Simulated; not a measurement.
# Is this Li4Si structure stable?

It was reached by relaxing an invented guess, and it needn't be the stable form of this composition.

All numbers below come from DFT PBE, scalar-relativistic, plane waves, PAW. Plane waves to 420 eV, a 10×10×10 mesh through Γ for the 5-atom cell and 0.10 eV Gaussian smearing; no spin polarisation.

```xyz
5
Lattice="-2.8923 2.8923 2.8741 2.8923 -2.8923 2.8741 2.8923 2.8923 -2.8741" Properties=species:S:1:pos:R:3 pbc="T T T"
Li    1.2221   -1.2221    3.8480
Li    1.2221    1.2221    1.9002
Li    1.6702    1.6702   -0.9739
Li   -1.2221    1.2221    3.8480
Si    0.0000    0.0000    0.0000
```

The zero of energy is the elements' standard structures at the same level; no fitted shifts are applied.

Question: These tests were run: energy against the elements; phonons on a 2×2×2 q mesh. What do they show?

Answer:

```tsv
test	result
energy against the elements	−0.14 eV/atom
phonons on a 2×2×2 q mesh	imaginary modes down to 123i cm⁻¹
```

It fails one test: phonons on a 2×2×2 q mesh. So it isn't even a local minimum.

The run for the phonons used a 10×10×10 k mesh and Fermi–Dirac smearing of 0.15 eV.

Wall-clock times, where recorded: PBE single point (5 atoms), 1.2 s; PBE cell relaxation (5 atoms), 64 s; PBE phonon run, 14 min. They ran on one thread of AMD EPYC 9R14 (Zen 4). The times give a sense of scale, and aren't a controlled comparison. The hosts were shared, so the times are rough. The program was a development build.
